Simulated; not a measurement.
**Structures of In₃C: which is lowest?**

Plane-wave DFT with scalar-relativistic PAW potentials, cutoff 420 eV, Γ-centred meshes chosen by cell and gap, Gaussian smearing with energies taken to zero width. Every cell was relaxed (cell and atoms) in a run of its own, within the symmetry of its start. Functional: PBE.

Relaxed structures (starts from databases or built by putting these elements on another compound's sites):
A. I4/mmm, 4 atoms in the computed cell, a = 4.115 Å, c = 10.117 Å; sites (symmetry × multiplicity) In -4m2 × 4 + 4/mmm × 2, C 4/mmm × 2; start: built
B. Fm-3m, 4 atoms in the computed cell, a = 7.035 Å; sites (symmetry × multiplicity) In -43m × 8 + m-3m × 4, C m-3m × 4; start: built
C. Pm-3m, 4 atoms in the computed cell, a = 4.407 Å; sites (symmetry × multiplicity) In 4/mm.m × 3, C m-3m × 1; start: built
D. P6/mmm, 4 atoms in the computed cell, a = 5.174 Å, c = 4.389 Å; sites (symmetry × multiplicity) In -6m2 × 2 + 6/mmm × 1, C 6/mmm × 1; start: built

**Question.** Rank them by energy. Could pressure change the order?

**Answer.**
| structure | group | E − E(lowest) (meV/atom) | V (Å³/atom) | gap on mesh (eV) |
| --- | --- | --- | --- | --- |
| D | P6/mmm | 0.0 | 25.44 | 0.00 |
| B | Fm-3m | 165 | 21.76 | 0.00 |
| A | I4/mmm | 172 | 21.42 | 0.00 |
| C | Pm-3m | 174 | 21.40 | 0.00 |

D is lowest, 165 meV/atom under B. A is denser by 4.02 Å³/atom, so pressure favours it: ΔE/ΔV, with ΔE in eV and 1 eV/Å³ = 160.2 GPa, gives about 7 GPa for equal enthalpy if both cells were rigid, a rough figure since the two compress differently. Other structures may lie lower than all of these, and vibrations aren't counted.

Cost: 4 timed runs behind this (PBE cell relaxation; inputs of 4 atoms) took 57 s to 5.4 min of wall time each, on one thread of AMD EPYC (Zen 3). Launch command: `dft run input.yaml --threads 1 --pin off --max-ram 2560MiB --backend cpu --events-out ev --progress --plain --runs-dir out`. The hosts were shared, and the program was a development build.
